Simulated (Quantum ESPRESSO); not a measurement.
## CdS (Hawleyite): zone-centre phonons

Which modes does CdS (Hawleyite) have at the zone centre?

Main program and level: Quantum ESPRESSO 7.5; DFT PBE, scalar-relativistic, plane waves, GBRV ultrasoft pseudopotentials.

## Step 1: Set-up

The structure is cubic, space group F-43m (No. 216). Conventional cell: a = 5.833 Å, b = 5.833 Å, c = 5.833 Å, α = 90.00°, β = 90.00°, γ = 90.00°. Cd has 4 S at 2.53 Å nearest. S has 4 Cd at 2.53 Å nearest. Farther neighbours and most contacts between anions are not listed.

## Step 2: A probe with smearing

A cheap run with smearing and empty bands tells whether the crystal has a gap, which decides between fixed occupations and smearing later on.

Input file probe.in:

```
 &control
    calculation='scf',
    prefix='x',
    outdir='./tmp',
    pseudo_dir='./pseudo',
    tprnfor=.true.,
    tstress=.true.,
    verbosity='high',
 /
 &system
    ibrav=2,
    celldm(1)=11.02277248,
    nat=2,
    ntyp=2,
    ecutwfc=50.0,
    ecutrho=400.0,
    occupations='smearing',
    smearing='gaussian',
    degauss=0.01,
 /
 &electrons
    conv_thr=1.0d-07,
    mixing_beta=0.7,
    electron_maxstep=100,
 /
ATOMIC_SPECIES
 Cd    112.4140  Cd.upf
 S      32.0600  S.upf
ATOMIC_POSITIONS crystal
 Cd     0.000000000   0.000000000   0.000000000
 S      0.250000000   0.250000000   0.250000000
K_POINTS automatic
 6 6 6 0 0 0
```

Launch:

```console
$ OMP_NUM_THREADS=1 mpirun -n 4 pw.x -nk 4 -in probe.in > probe.out
```

What it wrote:

```text
[banners, grids, parts of the stress and lines that vanish by symmetry left out]
Program PWSCF v.7.5
     bravais-lattice index     =            2
     lattice parameter (alat)  =      11.0228  a.u.
[...]
kinetic-energy cutoff     =      50.0000  Ry
     charge density cutoff     =     400.0000  Ry
     scf convergence threshold =      1.0E-07
[...]
Exchange-correlation=  SLA  PW   PBX  PBC
                           (   1   4   3   4   0   0   0)
[...]
24 Sym. Ops. (no inversion) found
[...]
(     0          1          0      )
                  (     0          0          1      )
[...]
(  0.0000000  1.0000000  0.0000000 )
                  (  0.0000000  0.0000000  1.0000000 )
[...]
(     1          0         -1      )
                  (     0          0         -1      )
[...]
(  0.0000000  1.0000000  0.0000000 )
[...]
(    -1          0          1      )
                  (    -1          0          0      )
[...]
(  0.0000000  0.0000000  1.0000000 )
                  (  0.0000000 -1.0000000  0.0000000 )
[...]
number of k points=    16  Gaussian smearing, width (Ry)=  0.0100
[...]
End of self-consistent calculation
[...]
the Fermi energy is     6.1968 ev
!    total energy              =    -138.91553105 Ry
[...]
convergence has been achieved in   7 iterations
[...]
atom    1 type  1   force =     0.00000000    0.00000000    0.00000000
     atom    2 type  2   force =     0.00000000    0.00000000    0.00000000
[...]
Total force =     0.000000     Total SCF correction =     0.000000
[...]
total   stress  (Ry/bohr**3)                   (kbar)     P=       26.78
[...]
XML data file, charge density, pseudopotentials, collected wavefunctions

   JOB DONE.
```

Wall time 4.5 s (4 MPI ranks of Intel Xeon Platinum 8375C at 2.90GHz (Ice Lake), shared host); 17 s of CPU time.

Read from the output:

```
volume per atom   : 24.81 Å³
pressure          : 2.678 GPa
gap on the k-mesh : 1.112 eV
```

A gap of 1.1 eV opens on this mesh, so the crystal is taken as an insulator; the start stands at 2.7 GPa.

## Step 3: Relaxing the cell and atoms

The relaxation runs at a cutoff a fifth above that of the response, since stress converges more slowly with the basis than frequencies do. Forces and stress are brought to rest with tight thresholds.

Input file relax.in:

```
 &control
    calculation='vc-relax',
    prefix='x',
    outdir='./tmp',
    pseudo_dir='./pseudo',
    tprnfor=.true.,
    tstress=.true.,
    forc_conv_thr=2.0d-05,
    etot_conv_thr=1.0d-07,
    nstep=40,
 /
 &system
    ibrav=2,
    celldm(1)=11.02277248,
    nat=2,
    ntyp=2,
    ecutwfc=60,
    ecutrho=480.0,
    occupations='fixed',
    nbnd=11,
 /
 &electrons
    conv_thr=1.0d-11,
    mixing_beta=0.7,
    electron_maxstep=100,
 /
 &ions
 /
 &cell
    press_conv_thr=0.2,
 /
ATOMIC_SPECIES
 Cd    112.4140  Cd.upf
 S      32.0600  S.upf
ATOMIC_POSITIONS crystal
 Cd     0.000000000   0.000000000   0.000000000
 S      0.250000000   0.250000000   0.250000000
K_POINTS automatic
 8 8 8 0 0 0
```

Launch:

```console
$ OMP_NUM_THREADS=1 mpirun -n 4 pw.x -nk 4 -in relax.in > relax.out
```

What it wrote:

```text
[banners, grids, parts of the stress and lines that vanish by symmetry left out]
[banner, memory and clock lines left out]
Program PWSCF v.7.5

[...]
kinetic-energy cutoff     =      60.0000  Ry
     charge density cutoff     =     480.0000  Ry
     scf convergence threshold =      1.0E-11
[...]
energy convergence thresh.=      1.0E-07
     force convergence thresh. =      2.0E-05
     press convergence thresh. =      2.0E-01
     Exchange-correlation=  SLA  PW   PBX  PBC
                           (   1   4   3   4   0   0   0)
[...]
24 Sym. Ops. (no inversion) found
[...]
number of k points=    29
[...]
End of self-consistent calculation
[...]
highest occupied, lowest unoccupied level (ev):     5.6293    6.7442
!    total energy              =    -138.91984850 Ry
[...]
convergence has been achieved in  11 iterations
[...]
atom    1 type  1   force =     0.00000000    0.00000000    0.00000000
     atom    2 type  2   force =     0.00000000    0.00000000    0.00000000
     Total force =     0.000000     Total SCF correction =     0.000000
[...]
total   stress  (Ry/bohr**3)                   (kbar)     P=       25.02
[...]
number of bfgs steps    =   0
[...]
CELL_PARAMETERS (alat= 11.02277248)
[...]
ATOMIC_POSITIONS (crystal)
Cd               0.0000000000        0.0000000000        0.0000000000
S                0.2500000000        0.2500000000        0.2500000000
[...]
New effective cutoffs (rho, wfc):  475.53   59.48
[...]
End of self-consistent calculation
[...]
highest occupied, lowest unoccupied level (ev):     5.4663    6.5546
!    total energy              =    -138.92045266 Ry
[...]
convergence has been achieved in   7 iterations
[...]
atom    1 type  1   force =    -0.00000000   -0.00000000    0.00000000
     atom    2 type  2   force =     0.00000000    0.00000000   -0.00000000
     Total force =     0.000000     Total SCF correction =     0.000000
[...]
total   stress  (Ry/bohr**3)                   (kbar)     P=       16.51
[...]
number of bfgs steps    =   1
[...]
CELL_PARAMETERS (alat= 11.02277248)
[...]
ATOMIC_POSITIONS (crystal)
Cd               0.0000000000       -0.0000000000       -0.0000000000
S                0.2500000000        0.2500000000        0.2500000000
[...]
New effective cutoffs (rho, wfc):  471.13   58.93
[...]
End of self-consistent calculation
[...]
highest occupied, lowest unoccupied level (ev):     5.2909    6.3496
!    total energy              =    -138.92084348 Ry
[...]
convergence has been achieved in   9 iterations
[...]
atom    1 type  1   force =     0.00000000   -0.00000000    0.00000000
     atom    2 type  2   force =     0.00000000    0.00000000    0.00000000
     Total force =     0.000000     Total SCF correction =     0.000000
[...]
total   stress  (Ry/bohr**3)                   (kbar)     P=        7.75
[...]
number of bfgs steps    =   2
[...]
CELL_PARAMETERS (alat= 11.02277248)
[...]
ATOMIC_POSITIONS (crystal)
[...]
New effective cutoffs (rho, wfc):  467.22   58.44
[...]
End of self-consistent calculation
[...]
highest occupied, lowest unoccupied level (ev):     5.1362    6.1682
!    total energy              =    -138.92096186 Ry
[...]
convergence has been achieved in   9 iterations
[...]
atom    1 type  1   force =     0.00000000    0.00000000   -0.00000000
     atom    2 type  2   force =     0.00000000    0.00000000    0.00000000
     Total force =     0.000000     Total SCF correction =     0.000000
[...]
total   stress  (Ry/bohr**3)                   (kbar)     P=        0.38
[...]
number of bfgs steps    =   3
[...]
CELL_PARAMETERS (alat= 11.02277248)
[...]
ATOMIC_POSITIONS (crystal)
[...]
New effective cutoffs (rho, wfc):  467.02   58.42
[...]
End of self-consistent calculation
[...]
highest occupied, lowest unoccupied level (ev):     5.1282    6.1588
!    total energy              =    -138.92096217 Ry
[...]
convergence has been achieved in   6 iterations
[...]
atom    1 type  1   force =     0.00000000   -0.00000000    0.00000000
     atom    2 type  2   force =    -0.00000000   -0.00000000    0.00000000
     Total force =     0.000000     Total SCF correction =     0.000000
[...]
total   stress  (Ry/bohr**3)                   (kbar)     P=        0.01
[...]
number of bfgs steps    =   4
[...]
small trust_radius: resetting bfgs history
[...]
CELL_PARAMETERS (alat= 11.02277248)
[...]
ATOMIC_POSITIONS (crystal)
[...]
New effective cutoffs (rho, wfc):  467.01   58.42
[...]
End of self-consistent calculation
[...]
highest occupied, lowest unoccupied level (ev):     5.1282    6.1587
!    total energy              =    -138.92096217 Ry
[...]
convergence has been achieved in   3 iterations
[...]
atom    1 type  1   force =    -0.00000000   -0.00000000    0.00000000
     atom    2 type  2   force =     0.00000000    0.00000000    0.00000000
     Total force =     0.000000     Total SCF correction =     0.000000
[...]
total   stress  (Ry/bohr**3)                   (kbar)     P=        0.01
[...]
bfgs converged in   6 scf cycles and   5 bfgs steps
[...]
End of BFGS Geometry Optimization
     Final enthalpy           =    -138.9209621655 Ry
     File ./tmp/x.bfgs deleted, as requested
[...]
CELL_PARAMETERS (alat= 11.02277248)
[...]
ATOMIC_POSITIONS (crystal)
Cd               0.0000000000        0.0000000000       -0.0000000000
S                0.2500000000        0.2500000000        0.2500000000
[...]
Final scf calculation at the relaxed structure.
[...]
kinetic-energy cutoff     =      60.0000  Ry
     charge density cutoff     =     480.0000  Ry
     scf convergence threshold =      1.0E-13
[...]
press convergence thresh. =      2.0E-01
     Exchange-correlation=  SLA  PW   PBX  PBC
                           (   1   4   3   4   0   0   0)
[...]
24 Sym. Ops. (no inversion) found
[...]
number of k points=    29
[...]
End of self-consistent calculation
[...]
highest occupied, lowest unoccupied level (ev):     5.1282    6.1588
!    total energy              =    -138.92161550 Ry
[...]
convergence has been achieved in  15 iterations
[...]
atom    1 type  1   force =    -0.00000000   -0.00000000   -0.00000000
     atom    2 type  2   force =     0.00000000   -0.00000000   -0.00000000
     Total force =     0.000000     Total SCF correction =     0.000000
[...]
total   stress  (Ry/bohr**3)                   (kbar)     P=        0.61
[...]
XML data file, charge density, pseudopotentials, collected wavefunctions
```

It took 51 s on 4 MPI ranks; 3.4 min of CPU time.

The steps of the relaxation:

| step | energy less that of the first step (eV) | largest force (eV/Å) | pressure (GPa) | volume (Å³) |
| --- | --- | --- | --- | --- |
| 1 | 0.0000 | 0.0000 | 2.50 | 49.62 |
| 2 | -0.0082 | 0.0000 | 1.65 | 50.25 |
| 3 | -0.0135 | 0.0000 | 0.78 | 50.96 |
| 4 | -0.0151 | 0.0000 | 0.04 | 51.60 |
| 5 | -0.0152 | 0.0000 | 0.00 | 51.63 |
| 6 | -0.0152 | 0.0000 | 0.00 | 51.63 |
| 7 | -0.0240 | 0.0000 | 0.06 | 51.63 |

| conventional cell, symmetrised | before | after | change |
| --- | --- | --- | --- |
| a (Å) | 5.833 | 5.911 | +1.3 % |
| b (Å) | 5.833 | 5.911 | +1.3 % |
| c (Å) | 5.833 | 5.911 | +1.3 % |
| volume (Å³/atom) | 24.81 | 25.82 | +4.1 % |

Final coordinates:

```
Cd S
1.0
    -2.95549    0.00000    2.95549
     0.00000    2.95549    2.95549
    -2.95549    2.95549    0.00000
Cd S
1 1
Direct
  0.00000 0.00000 0.00000
  0.25000 0.25000 0.25000
```

The last row of the table of steps is pw.x's closing run on a basis chosen anew for the final cell, so its energy can jump.

This step gave:

```
volume per atom   : 25.82 Å³
pressure          : 0.061 GPa
gap on the k-mesh : 1.031 eV
```

The volume changes by +4.1 % from the cell with which this run began.

## Step 4: Self-consistent run for the response

The response is built on this ground state, so it is converged far tighter than an energy would need. With a gap, occupations are fixed, which also allows the response to an electric field.

Input file scf.in:

```
 &control
    calculation='scf',
    prefix='x',
    outdir='./tmp',
    pseudo_dir='./pseudo',
    tprnfor=.true.,
    tstress=.true.,
 /
 &system
    ibrav=2,
    celldm(1)=11.1701169,
    nat=2,
    ntyp=2,
    ecutwfc=50.0,
    ecutrho=400.0,
    occupations='fixed',
    nbnd=11,
 /
 &electrons
    conv_thr=1.0d-12,
    mixing_beta=0.7,
    electron_maxstep=100,
 /
ATOMIC_SPECIES
 Cd    112.4140  Cd.upf
 S      32.0600  S.upf
ATOMIC_POSITIONS crystal
 Cd     0.000000000   0.000000000   0.000000000
 S      0.250000000   0.250000000   0.250000000
K_POINTS automatic
 8 8 8 0 0 0
```

Launch:

```console
$ OMP_NUM_THREADS=1 mpirun -n 4 pw.x -nk 4 -in scf.in > scf.out
```

What it wrote:

```text
[banners, grids, parts of the stress and lines that vanish by symmetry left out]
[banner, memory and clock lines left out]
Program PWSCF v.7.5

[...]
kinetic-energy cutoff     =      50.0000  Ry
     charge density cutoff     =     400.0000  Ry
     scf convergence threshold =      1.0E-12
[...]
Exchange-correlation=  SLA  PW   PBX  PBC
                           (   1   4   3   4   0   0   0)
[...]
24 Sym. Ops. (no inversion) found
[...]
number of k points=    29
[...]
End of self-consistent calculation
[...]
highest occupied, lowest unoccupied level (ev):     5.1286    6.1580
!    total energy              =    -138.91745397 Ry
[...]
convergence has been achieved in  12 iterations
[...]
atom    1 type  1   force =     0.00000000   -0.00000000    0.00000000
     atom    2 type  2   force =     0.00000000   -0.00000000    0.00000000
     Total force =     0.000000     Total SCF correction =     0.000000
[...]
total   stress  (Ry/bohr**3)                   (kbar)     P=        3.33
[...]
XML data file, charge density, pseudopotentials, collected wavefunctions
```

The job ended after 7.4 s (4 MPI ranks; 29 s of CPU time).

Numbers from this step:

```yaml
pressure: 0.333 GPa
gap_on_the_k_mesh: 1.029 eV
```

The cell stands at 0.33 GPa, close enough for stiff modes, while soft ones can move.

[end of part 1 of 5]

[Host names and launcher messages were left out of these logs when they were recorded.]

[Logs are printed without paths, hosts, clocks, repeated set-up lines and the standing remarks that a program may print on its own settings, such as how far it seeks lower states.]

[Hosts, paths, dates, database ids (printed as entryN), source tags and the programs' standing remarks are cut or masked in the printed files.]
